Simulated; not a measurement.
Theory: DFT PBE, scalar-relativistic, plane waves, PAW. All cells share a 420 eV cutoff and Γ-centred k meshes spaced at most about 0.3 Å⁻¹ (about 0.25 or finer for metals, 2π included). Cells run with spin keep no moment; the others have no spin polarisation.

All energies are static (0 K, no zero-point motion).

Compare these two cells of VMo2S6, each relaxed at this level.

A.

```xyz
9
Lattice="3.1876 0.0000 0.0000 -1.5938 2.7605 0.0000 0.0000 0.0000 20.3386" Properties=species:S:1:pos:R:3 pbc="T T T"
V     0.0000    0.0000    0.0000
Mo    1.5938    0.9202   13.5700
Mo    0.0000    1.8403    6.7686
S     0.0000    1.8403    1.4649
S     1.5938    0.9202    8.3565
S     0.0000    0.0000   15.1570
S     0.0000    1.8403   11.9821
S     1.5938    0.9202   18.8737
S     0.0000    0.0000    5.1816
```

B.

```xyz
9
Lattice="5.5119 0.0000 0.0000 -2.7559 4.7734 0.0000 0.0000 0.0000 6.9314" Properties=species:S:1:pos:R:3 pbc="T T T"
V     0.0000    0.0000    0.0000
Mo    0.0000    3.1823    0.0000
Mo    2.7559    1.5911    0.0000
S     3.7260    0.0000    5.3841
S     0.8929    1.5466    5.3841
S    -1.8630    3.2268    5.3841
S     1.7858    0.0000    1.5472
S    -0.8929    1.5466    1.5472
S     1.8630    3.2268    1.5472
```

**Question.** Which would you expect to be lower, and how large is the difference?

**Answer.** B is lower, by 13 meV/atom. A has space group P-3m1 (No. 164), 19.9 Å³/atom and no gap on its mesh; B has space group P-31m (No. 162), 20.3 Å³/atom and no gap. In A, around V lie 6 S at 2.35 Å; around Mo lie 6 S at 2.43 Å; S on its first site is surrounded by 3 V at 2.35 Å; 2 more sites not described. In B, V is surrounded by 6 S at 2.36 Å and 6 Mo at 3.18 Å; Mo is surrounded by 6 S at 2.42 Å, 3 Mo at 3.18 Å and 3 V at 3.18 Å; S has 1 V at 2.36 Å and 2 Mo at 2.42 Å. Both come from invented guesses. Shaken at random and relaxed again, A came back. The lowest form computed isn't among them: it has space group P-62m (No. 189), 21.5 Å³/atom and lies 156 meV/atom below the best shown.

For metals, differences of a few meV/atom aren't resolved. No dispersion correction is applied, so the spacing and binding between layers, chains or molecules are poorly described (P-3m1, P-31m), and this can change margins and order among such cells. In P-31m an odd number of electrons in the primitive cell allows no gap without spin; a larger cell or a magnetic state could open one. No Hubbard U is applied to the 3d shell of V. Cells without such a test can be saddle points. Some structure types and database cells were kept out of the candidates from the start, so a known form may be missing.
